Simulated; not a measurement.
Method: DFT PBE, scalar-relativistic, plane waves, PAW. All cells share a 420 eV cutoff and Γ-centred k meshes spaced at most about 0.3 Å⁻¹ (about 0.25 or finer for metals, 2π included). No spin polarisation.

All energies are static (0 K, no zero-point motion).

Task: Order these relaxed structures of CaSc₂ by energy, lowest first, with the energy over the lowest of them.
A.

```cif
data_structure
_symmetry_space_group_name_H-M 'R-3m:H'
_symmetry_Int_Tables_number 166
_cell_length_a 3.4547
_cell_length_b 3.4547
_cell_length_c 25.2297
_cell_angle_alpha 90.000
_cell_angle_beta 90.000
_cell_angle_gamma 120.000
_cell_volume 260.77
loop_
_atom_site_label
_atom_site_type_symbol
_atom_site_symmetry_multiplicity
_atom_site_Wyckoff_symbol
_atom_site_fract_x
_atom_site_fract_y
_atom_site_fract_z
_atom_site_occupancy
Ca1 Ca 3 a 0.00000 0.00000 0.00000 1
Sc1 Sc 6 c 0.66667 0.33333 0.11797 1
```

B.

```cif
data_structure
_symmetry_space_group_name_H-M 'P4_2/mnm'
_symmetry_Int_Tables_number 136
_cell_length_a 8.1893
_cell_length_b 8.1893
_cell_length_c 3.1754
_cell_angle_alpha 90.000
_cell_angle_beta 90.000
_cell_angle_gamma 90.000
_cell_volume 212.96
loop_
_atom_site_label
_atom_site_type_symbol
_atom_site_symmetry_multiplicity
_atom_site_Wyckoff_symbol
_atom_site_fract_x
_atom_site_fract_y
_atom_site_fract_z
_atom_site_occupancy
Ca1 Ca 2 a 0.00000 0.00000 0.00000 1
Sc1 Sc 4 f 0.25359 0.25359 0.00000 1
```

Result: A (0 meV/atom), B (910 meV/atom). Forms: A R-3m; B P4_2/mnm. Counting all near atoms (those within 1.25 times the shortest distance at each site): A has Ca 12, Sc 12; B has Ca 8, Sc 5. Both come from invented guesses. Even the lowest of the cells shown lies +0.16 eV/atom against the elements.

Cells relaxed within their symmetry can be saddle points. Some candidate types were left out of the draw beforehand, so a known form may be missing.
